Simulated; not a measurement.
Level of theory: DFT PBE, scalar-relativistic, plane waves, PAW. Settings: cutoff 420 eV, Γ-centred meshes spaced at most about 0.3 Å⁻¹, and about 0.25 Å⁻¹ or finer for metals (2π included), Gaussian smearing. No spin polarisation.

Formation energies are uncorrected and refer to the elements' standard structures at the same level.

Temperature and zero-point effects are left out. Larger cells and other orderings weren't all tried, so the list isn't exhaustive. These runs have no spin–orbit coupling, which can matter for Sb. An odd number of electrons in the primitive cell allows no gap without spin; a larger cell or a magnetic state could open one. The reference form of S is held partly by dispersion forces, which this level lacks.

A search for Sb3S2 gave 8 distinct relaxed structures. Coordination counts S atoms around Sb (those within 1.25 times the shortest such distance or 1.15 times the sum of covalent radii, 1.27 where that leaves under three; a plus sign parts nearer from farther groups). Cells relaxed within their symmetry can be saddle points.

Question: What is the best candidate for Sb3S2?

Answer: The one with the anti-tetradymite type, space group R-3m (No. 166), reached from: anti-tetradymite type (R-3m). It has a = 4.042 Å, c = 28.030 Å, 26.4 Å³/atom, no gap on the mesh. Sb on a site of symmetry -3m is surrounded by 6 S at 2.78 Å; Sb on a site of symmetry 3m has 3 Sb at 2.88 Å and 3 S at 3.29 Å; S has 3 Sb at 2.78 Å and 3 Sb at 3.29 Å. Its energy over the elements is −0.06 eV/atom. It lies below the elements, which doesn't yet make it stable against other compounds or structures. An observed structure of this formula, if there is one, may be missing.

```cif
data_structure
_symmetry_space_group_name_H-M 'R-3m:H'
_symmetry_Int_Tables_number 166
_cell_length_a 4.0422
_cell_length_b 4.0422
_cell_length_c 28.0304
_cell_angle_alpha 90.000
_cell_angle_beta 90.000
_cell_angle_gamma 120.000
_cell_volume 396.64
loop_
_atom_site_label
_atom_site_type_symbol
_atom_site_symmetry_multiplicity
_atom_site_Wyckoff_symbol
_atom_site_fract_x
_atom_site_fract_y
_atom_site_fract_z
_atom_site_occupancy
Sb1 Sb 3 a 0.00000 0.00000 0.00000 1
Sb2 Sb 6 c 0.33333 0.66667 0.86329 1
S1 S 6 c 0.66667 0.33333 0.72087 1
```

Question: How much higher is the R-3m structure with 26.9 Å³/atom and coordination Sb 2 (reached from: random cell)?

Answer: 0.33 eV/atom. It has no gap on its mesh.

Question: How much higher is the R3m structure with 34.0 Å³/atom and coordination Sb 2+1 (reached from: random cell)?

Answer: 0.32 eV/atom. It has no gap on its mesh. It holds Sb–Sb units of three or more atoms (shortest 2.99 Å).
